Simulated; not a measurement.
All numbers below come from an electronic-structure code, DFT PBE, scalar-relativistic, plane waves, PAW. All cells share a 420 eV cutoff and Γ-centred k meshes spaced at most about 0.3 Å⁻¹ (about 0.25 or finer for metals, 2π included). No spin polarisation.

Temperature and zero-point effects are left out.

Two forms of Zr4InAs3 were relaxed alike.

A.

```
Zr In As
1.0
     1.89511    1.09414   13.91531
    -1.89511    1.09414   13.91531
     0.00000   -2.18829   13.91531
Zr In As
4 1 3
Cartesian
  0.0000 0.0000 16.1429
  0.0000 0.0000 5.2915
  0.0000 0.0000 25.6030
  0.0000 0.0000 36.4544
  0.0000 0.0000 0.0000
  0.0000 0.0000 10.2066
  0.0000 0.0000 20.8730
  0.0000 0.0000 31.5393
```

B.

```
Zr In As
1.0
     3.73135    0.00000    0.00000
    -1.86567    3.23144    0.00000
     0.00000    0.00000   14.58408
Zr In As
4 1 3
Direct
  0.00000 0.00000 0.15310
  0.00000 0.00000 0.61680
  0.00000 0.00000 0.38320
  0.00000 0.00000 0.84690
  0.66667 0.33333 0.00000
  0.66667 0.33333 0.50000
  0.33333 0.66667 0.26542
  0.33333 0.66667 0.73458
```

Problem. Which would you expect to be lower, and how large is the difference?

Solution. A is lower, by 28 meV/atom. A has space group R-3m (No. 166), 21.6 Å³/atom and no gap on its mesh; B has space group P-6m2 (No. 187), 22.0 Å³/atom and no gap. Counting As atoms around In and Zr (those within 1.25 times the shortest such distance or 1.15 times the sum of covalent radii; the shortest distance is added where it is long for a bond; a slash parts the counts of unlike sites), A has Zr 3/6, In 6 from 4.3 Å and B has Zr 3/6, In 6 from 4.4 Å. In A, Zr on its first site is surrounded by 3 As at 2.64 Å and 3 In at 3.12 Å; around In lie 6 Zr at 3.12 Å; As on a site of symmetry 3m is surrounded by 6 Zr at 2.64–2.70 Å; 2 more sites not described. In B, Zr on its first site has 3 As at 2.71 Å and 3 In at 3.10 Å; In is surrounded by 6 Zr at 3.10 Å; As on a site of symmetry -6m2 has 6 Zr at 2.75 Å; 2 more sites not described. Both come from invented guesses.

The k mesh leaves some 4 meV/atom of noise in the energy of each metallic cell. Cells relaxed within their symmetry can be saddle points.
